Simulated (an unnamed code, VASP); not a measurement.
## Mn in VASP and in the unnamed code

```
CELL_PARAMETERS angstrom
3.61550 0.00000 0.00000
-1.80775 3.13112 0.00000
0.00000 0.00000 4.70554
ATOMIC_POSITIONS crystal
Mn 0.33333 0.66667 0.49997
Mn 0.66667 0.33333 0.99997
Mn 0.66667 0.33333 0.50003
Mn 0.33333 0.66667 0.00003
```

Alike in both runs: functional PBEsol; k mesh 6 × 6 × 4; occupations gaussian, width 0.1 eV; no spin polarisation.

The unnamed code relaxed the structure, and its values are those at the end. VASP's run is a single point on that final structure, the one shown.

|  | VASP | unnamed code |
| --- | --- | --- |
| version | VASP 6.6.1 | unnamed code |
| potentials or method | VASP PAW PBE potentials, release 64 (Mn_pv) | scalar-relativistic, plane waves, PAW |
| plane-wave cutoff (eV) | 520 | 420 |
| valence electrons in the cell | 52 | 60 |

The unnamed code gave:

```
gap on the k mesh at the Fermi level (eV) : none
pressure (GPa)                            : 0.0
```

What did VASP give for the same quantities?

gap on the k mesh at the Fermi level (eV): none; pressure (GPa): 0.8.

A gap of «none» marks a metal or a gap that the smearing closes. The two sets of potentials don't hold the same shells in valence.

Caveats: the PAW data sets were made with another functional, which shifts forces and pressure a little (VASP); the run has no spin polarisation. Spin polarisation is off, so any magnetic state and its effect on volume and gap are missing.
